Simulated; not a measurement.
MgI2 (CdCl2 type), relaxed with r2SCAN+rVV10, was run in a plane-wave code under altered settings. All numbers are computed, without spin polarisation but where a row says otherwise.

```
CELL_PARAMETERS angstrom
2.07868 1.20013 6.89235
-2.07868 1.20013 6.89235
0.00000 -2.40025 6.89235
ATOMIC_POSITIONS crystal
Mg 0.00000 0.00000 0.00000
I 0.25269 0.25269 0.25269
I 0.74731 0.74731 0.74731
```

The base run's other keys:
```yaml
kpoints:
  mp_grid: { grid: [4, 4, 4] }
hamiltonian:
  xc: hse06
scf:
  occupations: { method: fixed }
  n_extra_bands: 4
```

It takes 15 iterations with 1991 plane waves at 420 eV and 13 k points, and leaves a mean stress of +0.53 GPa. The gap over this mesh is 4.198 eV. It ran on 4 threads of Arm Neoverse N1, on a shared host.

Outcomes, with energy and stress as changes against the base:
```
                                 setting    outcome  ΔF (meV/atom)  Δ mean stress (GPa)  gap on the mesh (eV)  iterations  wall time
PBE hybrid, exx coeff 0.2, omega 0.5 1/Å  converged              –                 +0.3                 3.611          12       30 s
               scf.exx.ecutfock_ratio: 2  converged           +0.5                  0.0                 4.198          15       30 s
PBE hybrid, exx coeff 1.0, omega 0.5 1/Å  converged              –                 -1.1                 5.067          25       43 s
PBE hybrid, exx coeff 0.3, omega 0.5 1/Å  converged              –                 +0.1                 3.788          15       33 s
   PBE hybrid, exx coeff 1.5, unscreened    refused              –                    –                     –           –     0.04 s
        scf.mixing.preconditioner: resta  converged            0.0                  0.0                 4.198          15       33 s
```
A dash marks a value that wasn't obtained or can't be compared. Stress is positive in compression. The base took 33 s.

- PBE hybrid, exx coeff 0.2, omega 0.5 1/Å. That is 20 % exact exchange, screened with ω = 0.5 1/Å, against HSE06's 25 % screened at 0.208 1/Å. The mean stress moves by +0.3 GPa and the gap on the mesh by -0.587 eV (to 3.611). Totals of different functionals aren't comparable.
- PBE hybrid, exx coeff 1.0, omega 0.5 1/Å. That is 100 % exact exchange, screened with ω = 0.5 1/Å, against HSE06's 25 % screened at 0.208 1/Å. The mean stress moves by -1.1 GPa and the gap on the mesh by +0.869 eV (to 5.067). Totals of different functionals aren't comparable.
- PBE hybrid, exx coeff 0.3, omega 0.5 1/Å. That is 30 % exact exchange, screened with ω = 0.5 1/Å, against HSE06's 25 % screened at 0.208 1/Å. The mean stress moves by +0.1 GPa and the gap on the mesh by -0.410 eV (to 3.788). Totals of different functionals aren't comparable.
- PBE hybrid, exx coeff 1.5, unscreened. The program doesn't start. Error: invalid value for `hamiltonian.xc.exx.coeff`: must be finite and in (0, 1]; got 1.5

Within 1 meV an atom, 0.1 GPa and 0.005 eV of the base stay: scf.exx.ecutfock_ratio: 2; scf.mixing.preconditioner: resta.

Spin-orbit coupling is left out, which matters wherever the heavy atoms make up the band edges.

The program warns that its thresholds are loose for a hybrid's stress.
